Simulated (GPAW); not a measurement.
# PrCrO3 (Pm-3m) in GPAW: notebook

Runs on PrCrO3. Level: LDA. Tasks: single point.

All numbers are computed with GPAW 26.7.0; they aren't measurements. Logs are shortened: lines on timing, memory, paths and dates and some standing lists are left out, and cuts for length are marked. The log counts tension as positive stress, the text compression.

### Step 1. The crystal as given

The structure is cubic, space group Pm-3m (No. 221). The conventional cell has a = 3.890 Å, b = 3.890 Å, c = 3.890 Å, α = 90.00°, β = 90.00°, γ = 90.00°. Around Pr (site symmetry m-3m) lie 12 O at 2.75 Å. Cr (site symmetry m-3m) has 6 O at 1.95 Å as nearest neighbours. O (site symmetry 4/mmm) has 2 Cr at 1.95 Å as nearest neighbours.

Measurements of this composition are mostly on another form, of space group No. 62.

### Step 2. Single point, LDA, collinear spin, ferromagnetic start

Contents of run.py:

```python
from ase.dft.bandgap import bandgap
from ase.io import read, write
from ase.units import Bohr, GPa
from gpaw import GPAW, PW
from gpaw.elf import elf_from_dft_calculation

atoms = read('PrCrO3.xyz')
atoms.set_initial_magnetic_moments([3.5, 4.5, 0.0, 0.0, 0.0])

calc = GPAW(mode=PW(800),
            xc='LDA',
            kpts={'size': (5, 5, 5), 'gamma': True},
            occupations={'name': 'fermi-dirac', 'width': 0.05},
            nbands=38,
            convergence={'density': 1e-05, 'energy': 1e-05},
            maxiter=150,
            txt='gpaw.txt')
atoms.calc = calc
energy = atoms.get_potential_energy()
forces = atoms.get_forces()
stress = atoms.get_stress()
calc.write('gs.gpw')
write('result.traj', atoms)
print(f'Energy: {energy:.6f} eV')
print('Forces (eV/A):')
print(forces.round(4))
print('Stress (GPa):', (stress / GPa).round(3))
print('Moments:', calc.get_magnetic_moments().round(3))
print('Fermi level:', round(calc.get_fermi_level(), 4), 'eV')
print(f'Gap: {bandgap(calc)[0]:.4f} eV, direct: {bandgap(calc, direct=True)[0]:.4f} eV')

# fields on the real-space grid
write('density.cube', atoms, data=calc.get_pseudo_density() * Bohr**3)
write('potential.cube', atoms, data=calc.get_electrostatic_potential())
write('spin.cube', atoms, data=(calc.get_pseudo_density(spin=0) - calc.get_pseudo_density(spin=1)) * Bohr**3)
write('elf.cube', atoms, data=elf_from_dft_calculation(calc).data)
```

Contents of PrCrO3.xyz:

```xyz
5
Lattice="3.8900028900 0.0000000000 0.0000000000 0.0000000000 3.8900028900 0.0000000000 0.0000000000 0.0000000000 3.8900028900" Properties=species:S:1:pos:R:3 pbc="T T T"
Pr     0.0000000000      0.0000000000      0.0000000000
Cr     1.9450014450      1.9450014450      1.9450014450
O      0.0000000000      1.9450014450      1.9450014450
O      1.9450014450      1.9450014450      0.0000000000
O      1.9450014450      0.0000000000      1.9450014450
```

Potentials or basis: the program's PAW data sets (release 1.2.1) made for this functional, pw.

The run is started by

```console
OMP_NUM_THREADS=1 python run.py
```

gpaw.txt:

```text
__  _  _
 | _ |_)|_||  |
 |__||  | ||/\| - 26.7.0

Input parameters:
  mode=PW(ecut=800.0),
  convergence={'density': 1e-05, 'energy': 1e-05},
  kpts=MonkhorstPack(size=(5, 5, 5), gamma=True),
  maxiter=150,
  nbands=38,
  occupations=Occupations(name='fermi-dirac', width=0.05),
  xc=XC(name='LDA')

Diagonalizing LCAO Hamiltonian
Converting LCAO to pw mode
   .---------.
  /|         |
 * |         |
 | |         |
 |O|   Cr    |
 | .--O------.
 |/    O    /
 Pr--------*

Atoms  # Å, Bohr magnetons
|   | symbol |        x |        y |        z |    initial magnetic moments |
|---|--------|----------|----------|----------|-----------------------------|
| 0 |     Pr | 0.000000 | 0.000000 | 0.000000 | ( 0.0000,  0.0000,  3.5000) |
| 1 |     Cr | 1.945001 | 1.945001 | 1.945001 | ( 0.0000,  0.0000,  4.5000) |
| 2 |      O | 0.000000 | 1.945001 | 1.945001 | ( 0.0000,  0.0000,  0.0000) |
| 3 |      O | 1.945001 | 1.945001 | 0.000000 | ( 0.0000,  0.0000,  0.0000) |
| 4 |      O | 1.945001 | 0.000000 | 1.945001 | ( 0.0000,  0.0000,  0.0000) |

Unit cell  # Å
| periodic |        x |        y |        z |  lengths |    angles |
|----------|----------|----------|----------|----------|-----------|
|      yes | 3.890003 | 0.000000 | 0.000000 | 3.890003 | 90.000000 |
|      yes | 0.000000 | 3.890003 | 0.000000 | 3.890003 | 90.000000 |
|      yes | 0.000000 | 0.000000 | 3.890003 | 3.890003 | 90.000000 |

Number of symmetries: 48
Symmetry operations  # r_c * U_cc + t_c -> r_c
|    | kind |            matrix            |
|----|------|------------------------------|
|  0 |  E   |  1, 0, 0,  0, 1, 0,  0, 0, 1 |
|  1 |  σ   |  1, 0, 0,  0, 1, 0,  0, 0,-1 |
|  2 |  σ   |  1, 0, 0,  0, 0, 1,  0, 1, 0 |
|  3 |  C4  |  1, 0, 0,  0, 0, 1,  0,-1, 0 |
|  4 |  C4  |  1, 0, 0,  0, 0,-1,  0, 1, 0 |
|  5 |  σ   |  1, 0, 0,  0, 0,-1,  0,-1, 0 |
|  6 |  σ   |  1, 0, 0,  0,-1, 0,  0, 0, 1 |
|  7 |  C2  |  1, 0, 0,  0,-1, 0,  0, 0,-1 |
|  8 |  σ   |  0, 1, 0,  1, 0, 0,  0, 0, 1 |
|  9 |  C2  |  0, 1, 0,  1, 0, 0,  0, 0,-1 |
| 10 |  C3  |  0, 1, 0,  0, 0, 1,  1, 0, 0 |
| 11 |  S6  |  0, 1, 0,  0, 0, 1, -1, 0, 0 |
| 12 |  S6  |  0, 1, 0,  0, 0,-1,  1, 0, 0 |
| 13 |  C3  |  0, 1, 0,  0, 0,-1, -1, 0, 0 |
| 14 |  C4  |  0, 1, 0, -1, 0, 0,  0, 0, 1 |
| 15 |  S4  |  0, 1, 0, -1, 0, 0,  0, 0,-1 |
| 16 |  C3  |  0, 0, 1,  1, 0, 0,  0, 1, 0 |
| 17 |  S6  |  0, 0, 1,  1, 0, 0,  0,-1, 0 |
| 18 |  σ   |  0, 0, 1,  0, 1, 0,  1, 0, 0 |
| 19 |  C4  |  0, 0, 1,  0, 1, 0, -1, 0, 0 |
| 20 |  C2  |  0, 0, 1,  0,-1, 0,  1, 0, 0 |
| 21 |  S4  |  0, 0, 1,  0,-1, 0, -1, 0, 0 |
| 22 |  S6  |  0, 0, 1, -1, 0, 0,  0, 1, 0 |
| 23 |  C3  |  0, 0, 1, -1, 0, 0,  0,-1, 0 |
| 24 |  S6  |  0, 0,-1,  1, 0, 0,  0, 1, 0 |
| 25 |  C3  |  0, 0,-1,  1, 0, 0,  0,-1, 0 |
| 26 |  C4  |  0, 0,-1,  0, 1, 0,  1, 0, 0 |
| 27 |  σ   |  0, 0,-1,  0, 1, 0, -1, 0, 0 |
| 28 |  S4  |  0, 0,-1,  0,-1, 0,  1, 0, 0 |
| 29 |  C2  |  0, 0,-1,  0,-1, 0, -1, 0, 0 |
| 30 |  C3  |  0, 0,-1, -1, 0, 0,  0, 1, 0 |
| 31 |  S6  |  0, 0,-1, -1, 0, 0,  0,-1, 0 |
| 32 |  C4  |  0,-1, 0,  1, 0, 0,  0, 0, 1 |
| 33 |  S4  |  0,-1, 0,  1, 0, 0,  0, 0,-1 |
| 34 |  S6  |  0,-1, 0,  0, 0, 1,  1, 0, 0 |
| 35 |  C3  |  0,-1, 0,  0, 0, 1, -1, 0, 0 |
| 36 |  C3  |  0,-1, 0,  0, 0,-1,  1, 0, 0 |
| 37 |  S6  |  0,-1, 0,  0, 0,-1, -1, 0, 0 |
| 38 |  σ   |  0,-1, 0, -1, 0, 0,  0, 0, 1 |
| 39 |  C2  |  0,-1, 0, -1, 0, 0,  0, 0,-1 |
| 40 |  σ   | -1, 0, 0,  0, 1, 0,  0, 0, 1 |
| 41 |  C2  | -1, 0, 0,  0, 1, 0,  0, 0,-1 |
| 42 |  C2  | -1, 0, 0,  0, 0, 1,  0, 1, 0 |
| 43 |  S4  | -1, 0, 0,  0, 0, 1,  0,-1, 0 |
| 44 |  S4  | -1, 0, 0,  0, 0,-1,  0, 1, 0 |
| 45 |  C2  | -1, 0, 0,  0, 0,-1,  0,-1, 0 |
| 46 |  C2  | -1, 0, 0,  0,-1, 0,  0, 0, 1 |
| 47 |  i   | -1, 0, 0,  0,-1, 0,  0, 0,-1 |

BZ-sampling:
  Number of BZ points: 125
  Number of IBZ points: 10

  Monkhorst-Pack size: [5, 5, 5]
  Monkhorst-Pack shift: [0, 0, 0]

K-points  # in reciprocal-cell coordinates
|   |                                coordinates |     weight |
|---|--------------------------------------------|------------|
| 0 | (  0.00000000,   0.00000000,   0.00000000) | 0.00800000 |
| 1 | (  0.20000000,   0.00000000,   0.00000000) | 0.04800000 |
| 2 | (  0.20000000,   0.20000000,   0.00000000) | 0.09600000 |
| 3 | (  0.20000000,   0.20000000,   0.20000000) | 0.06400000 |
| 4 | (  0.40000000,   0.00000000,   0.00000000) | 0.04800000 |
| 5 | (  0.40000000,   0.20000000,   0.00000000) | 0.19200000 |
| 6 | (  0.40000000,   0.20000000,   0.20000000) | 0.19200000 |
| 7 | (  0.40000000,   0.40000000,   0.00000000) | 0.09600000 |
| 8 | (  0.40000000,   0.40000000,   0.20000000) | 0.19200000 |
| 9 | (  0.40000000,   0.40000000,   0.40000000) | 0.06400000 |

Plane wave coefficients: 3037
Cutoff: 800.0 eV

Spin-components: 2 (collinear spins)
Bands:           38
Projectors:      29
Spin-degeneracy: 1
Datatype:        complex128

Parallelization:
  kpt:    1
  domain: 1
  band:   1

Density:
  Valence electrons: 37.0
  Components: 2
  Grid points: [27 27 27]
  Charge: 0.0  # |e|

Potential:
  Grid points: [27 27 27]

species:
  Pr:
    name:    Praseodymium
    Z:       59.0
    valence: 13
    core:    46
    charge:  0.0  # [|e|]
    compensation charges:
      type: gauss
      rc: 0.35  # [Å]
      lmax: 2
    cutoffs:
      filter: 1.17  # [Å]
      core: 2.12  # [Å]
    projectors
    | kind |    occ | energy [eV] | rcut [Å] |
    |------|--------|-------------|----------|
    |   5s |  2.000 |     -39.136 |    1.164 |
    |   6s |  2.000 |      -3.591 |    1.164 |
    |   5p |  6.000 |     -21.539 |    1.164 |
    |   6p |  0.000 |      -1.289 |    1.164 |
    |   5d |  0.000 |      -2.154 |    1.164 |
    |   4f |  3.000 |      -1.429 |    1.164 |
    |    d |        |      25.057 |    1.164 |
    |    f |        |      25.783 |    1.164 |

    Using partial waves for Pr as LCAO basis

  Cr:
    name:    Chromium
    Z:       24.0
    valence: 6
    core:    18
    charge:  0.0  # [|e|]
    compensation charges:
      type: gauss
      rc: 0.35  # [Å]
      lmax: 2
    cutoffs:
      filter: 2.14  # [Å]
      core: 3.04  # [Å]
    projectors
    | kind |    occ | energy [eV] | rcut [Å] |
    |------|--------|-------------|----------|
    |   4s |  1.000 |      -4.191 |    1.164 |
    |   4p |  0.000 |      -1.079 |    1.217 |
    |   3d |  5.000 |      -3.128 |    1.111 |
    |    s |        |      23.021 |    1.164 |
    |    p |        |      26.132 |    1.217 |
    |    d |        |      24.083 |    1.111 |

    Using partial waves for Cr as LCAO basis

  O:
    name:    Oxygen
    Z:       8.0
    valence: 6
    core:    2
    charge:  0.0  # [|e|]
    compensation charges:
      type: gauss
      rc: 0.21  # [Å]
      lmax: 2
    cutoffs:
      filter: 1.17  # [Å]
      core: 0.83  # [Å]
    projectors
    | kind |    occ | energy [eV] | rcut [Å] |
    |------|--------|-------------|----------|
    |   2s |  2.000 |     -23.752 |    0.688 |
    |   2p |  4.000 |      -9.195 |    0.598 |
    |    s |        |       3.459 |    0.688 |
    |    p |        |      18.016 |    0.598 |
    |    d |        |       0.000 |    0.619 |

    Using partial waves for O as LCAO basis

Reference energy: -285786.941128  # eV

eigensolver:
  PPCG
  Converge bands: occupied
  niter=2

density mixing:
  MSR1-Mixer
  Pratt-step length: 0.05
  Maximum mixing coefficient: 0.75
  Old densities: 10
  SVD Regularization: 0.005
  Good broyden scale: 1.0
  Trust region scale: 1.0
  Backstep threshold: 4.0
  History deletion threshold: 6.0
  Fourier metric: weight=20.0, sigma=0.015

occupation numbers:
  Fermi-Dirac:
    width: 0.0500  # eV

poisson solver:
  ecut: 6400.0  # eV

xc functional:
  name: None

convergence criteria:
- Maximum integral of absolute [dens]ity change: 1e-05 electrons / valence electron
- Maximum [total energy] change in last 3 cyles: 1e-05 eV / valence electron
- Maximum integral of absolute [eigenst]ate change: 4e-08 eV^2 / valence electron
maximum number of iterations: 150

SCF iterations
|iter     | |      energy | eigst |  dens |  magmom |
|---------|-|-------------|-------|-------|---------|
|iter:   1| |  -77.292837 | +0.42 |       |  +7.9686|
|iter:   2| |  -65.280189 | -1.18 | -0.45 |  +7.7379|
|iter:   3| | -305.678601 | +1.28 | -0.49 |  +4.1110|
|iter:   4| |  -57.698506 | +0.39 | -0.03 |  +4.2975|
|iter:   5| |  -53.583327 | -0.35 | -0.42 |  +5.4447|
|iter:   6| |  -48.785961 | -1.59 | -0.67 |  +4.0868|
|iter:   7| |  -76.168724 | -0.03 | -0.85 |  +2.3387|
|iter:   8| |  -49.667515 | -0.80 | -0.22 |  +2.0856|
|iter:   9| |  -47.075787 | -1.69 | -0.54 |  +3.0644|
|iter:  10| |  -47.158855 | -2.90 | -1.11 |  +3.6878|
|iter:  11| |  -47.194403 | -3.17 | -1.27 |  +3.9636|
|iter:  12| |  -47.148826 | -2.56 | -1.17 |  +4.3917|
|iter:  13| |  -47.120650 | -2.31 | -1.40 |  +4.8773|
|iter:  14| |  -47.100949 | -3.22 | -1.25 |  +5.0761|
|iter:  15| |  -47.115838 | -3.83 | -1.66 |  +4.9123|
|iter:  16| |  -47.233634 | -2.49 | -1.60 |  +5.0558|
|iter:  17| |  -47.109290 | -2.98 | -1.35 |  +4.9564|
|iter:  18| |  -47.110097 | -4.04 | -2.27 |  +4.8772|
|iter:  19| |  -47.109579 | -5.26 | -2.15 |  +4.9280|
|iter:  20| |  -47.110154 | -5.24 | -2.50 |  +4.9077|
|iter:  21| |  -47.110268 | -5.36 | -2.90 |  +4.8788|
|iter:  22| |  -47.110262c| -7.01 | -3.46 |  +4.8763|
|iter:  23| |  -47.110266c| -6.96 | -3.43 |  +4.8781|
|iter:  24| |  -47.110268c| -7.76c| -4.46 |  +4.8775|
|iter:  25| |  -47.110268c| -8.16c| -4.80 |  +4.8776|
|iter:  26| |  -47.110267c| -8.77c| -5.30c|  +4.8777|

Converged in 26 steps
Energy contributions relative to reference atoms: (reference = -285786.941128)

Energy contributions:
  Kinetic:         -41.203621
  Coulomb:          22.077851
  Zero:              2.824651
  External:          0.000000
  Xc:              -30.735292
  Entropy:          -0.147714
  Spinorbit:         0.000000
  ----------------------------
  Free energy:     -47.184124
  Extrapolated:    -47.110267

dipole moment: (-35.107861, -35.107861, -35.107861)  # |e|*Ang

Total magnetic moment: (0.000000, 0.000000, 4.877686)

Local magnetic moments
|        x |        y |        z |
|----------|----------|----------|
| 0.000000 | 0.000000 | 2.098847 |  # Pr   0
| 0.000000 | 0.000000 | 2.362937 |  # Cr   1
| 0.000000 | 0.000000 | 0.002957 |  # O    2
| 0.000000 | 0.000000 | 0.002957 |  # O    3
| 0.000000 | 0.000000 | 0.002957 |  # O    4

Fermi level: 10.440
Eigenvalues  # (at kpt = [0.000, 0.000, 0.000])
| band index |      eig [eV] | occ [0-1] |      eig [eV] | occ [0-1] |
|------------|---------------|-----------|---------------|-----------|
|          0 |       -25.824 |     1.000 |       -24.837 |     1.000 |
|        ... |               |           |               |           |
|         12 |         6.623 |     1.000 |         6.761 |     1.000 |
|         13 |         7.805 |     1.000 |         7.864 |     1.000 |
|         14 |         7.805 |     1.000 |         7.864 |     1.000 |
|         15 |         7.805 |     1.000 |         7.864 |     1.000 |
|         16 |         8.269 |     1.000 |        10.395 |     0.709 |
|         17 |         8.269 |     1.000 |        10.395 |     0.709 |
[... 8 lines left out ...]
|         26 |        10.741 |     0.002 |        12.074 |     0.000 |
|         27 |        10.741 |     0.002 |        12.074 |     0.000 |
|        ... |               |           |               |           |
|         37 |        18.025 |     0.000 |        20.150 |     0.000 |

No gap
No difference between direct/indirect transitions

Forces  # eV/Ang
|        x |        y |       z |
|----------|----------|---------|
|  0.00000 |  0.00000 | 0.00000 |  # Pr   0
| -0.00000 | -0.00000 | 0.00000 |  # Cr   1
|  0.00000 |  0.00000 | 0.00000 |  # O    2
|  0.00000 |  0.00000 | 0.00000 |  # O    3
|  0.00000 | -0.00000 | 0.00000 |  # O    4

Stress tensor  # eV/Ang^3
|        x |        y |        z |
|----------|----------|----------|
| 0.103936 | 0.000000 | 0.000000 |
| 0.000000 | 0.103936 | 0.000000 |
| 0.000000 | 0.000000 | 0.103936 |

# Writing to gs.gpw (mode='')
```

Run time: 2.3 min. Hardware: 1 thread of Arm Neoverse V1, shared host; peak memory 0.25 GiB.

Results:

* Free energy: -47.1841 eV
* Pressure: -16.7 GPa
* Band gap on the k mesh: none (metal or under the smearing width)
* Net moment: 4.88 μB per cell
* Site moments: Pr +2.10; Cr +2.36; O +0.00 μB

Levels at points of the mesh, in eV from the Fermi level:
Spin up:
| k point | band 17 | band 18 | band 19 | band 20 | band 21 | band 22 | band 23 | band 24 | band 25 | band 26 |
| --- | --- | --- | --- | --- | --- | --- | --- | --- | --- | --- |
| (0.00, 0.00, 0.00) | -2.17 | -2.17 | -2.17 | -0.08 | -0.08 | 0.01 | 0.17 | 0.17 | 0.17 | 0.30 |
Spin down:
```csv
k point,band 12,band 13,band 14,band 15,band 16,band 17,band 18,band 19,band 20,band 21
"(0.00, 0.00, 0.00)",-3.68,-3.68,-2.58,-2.58,-2.58,-0.04,-0.04,-0.04,1.29,1.33
```

Caveat: one-centre terms of the f shell are cut off; the magnetic or orbital state may not be the lowest; spin-orbit coupling is left out, which moves the levels of the heavy elements; a cell with one magnetic atom can't hold antiferromagnetic order, which such compounds often take; without U or exact exchange the f levels are misplaced, which can close gaps and shift moments and volumes. The state reached can hang on the start; a lower one may exist.

### Step 3. Single point, LDA, collinear spin, ferromagnetic start

run.py, as its differences from that of step 2:

```diff
@@ -2,8 +2,7 @@
 from ase.io import read, write
-from ase.units import Bohr, GPa
+from ase.units import GPa
 from gpaw import GPAW, PW
-from gpaw.elf import elf_from_dft_calculation
 
 atoms = read('PrCrO3.xyz')
-atoms.set_initial_magnetic_moments([3.5, 4.5, 0.0, 0.0, 0.0])
+atoms.set_initial_magnetic_moments([2.0, 3.0, 0.0, 0.0, 0.0])
 
@@ -30,7 +29 @@
 print(f'Gap: {bandgap(calc)[0]:.4f} eV, direct: {bandgap(calc, direct=True)[0]:.4f} eV')
-
-# fields on the real-space grid
-write('density.cube', atoms, data=calc.get_pseudo_density() * Bohr**3)
-write('potential.cube', atoms, data=calc.get_electrostatic_potential())
-write('spin.cube', atoms, data=(calc.get_pseudo_density(spin=0) - calc.get_pseudo_density(spin=1)) * Bohr**3)
-write('elf.cube', atoms, data=elf_from_dft_calculation(calc).data)
```

PrCrO3.xyz is that of step 2.

Potentials or basis: the program's PAW data sets (release 1.2.1) made for this functional, pw.

The run is started by

```console
OMP_NUM_THREADS=1 python run.py
```

It took 3.2 min on 1 thread of Arm Neoverse V1, shared host; peak memory 0.25 GiB.

It converged, with:

| Property | Result |
| --- | --- |
| Free energy | -47.1841 eV |
| Pressure | -16.7 GPa |
| Band gap on the k mesh | none (metal or under the smearing width) |
| Net moment | 4.88 μB per cell |
| Site moments | Pr +2.10; Cr +2.36; O +0.00 μB |

Levels at points of the mesh, in eV from the Fermi level:
Spin up:
| k point | band 18 | band 19 | band 20 | band 21 | band 22 | band 23 | band 24 | band 25 |
| --- | --- | --- | --- | --- | --- | --- | --- | --- |
| (0.00, 0.00, 0.00) | -2.17 | -2.17 | -0.08 | -0.08 | 0.01 | 0.17 | 0.17 | 0.17 |
Spin down:
| k point | band 13 | band 14 | band 15 | band 16 | band 17 | band 18 | band 19 | band 20 |
| --- | --- | --- | --- | --- | --- | --- | --- | --- |
| (0.00, 0.00, 0.00) | -3.68 | -2.58 | -2.58 | -2.58 | -0.04 | -0.04 | -0.04 | 1.29 |

Caveat: one-centre terms of the f shell are cut off; the magnetic or orbital state may not be the lowest; spin-orbit coupling is left out, which moves the levels of the heavy elements; a cell with one magnetic atom can't hold antiferromagnetic order, which such compounds often take; without U or exact exchange the f levels are misplaced, which can close gaps and shift moments and volumes. The state reached can hang on the start; a lower one may exist.
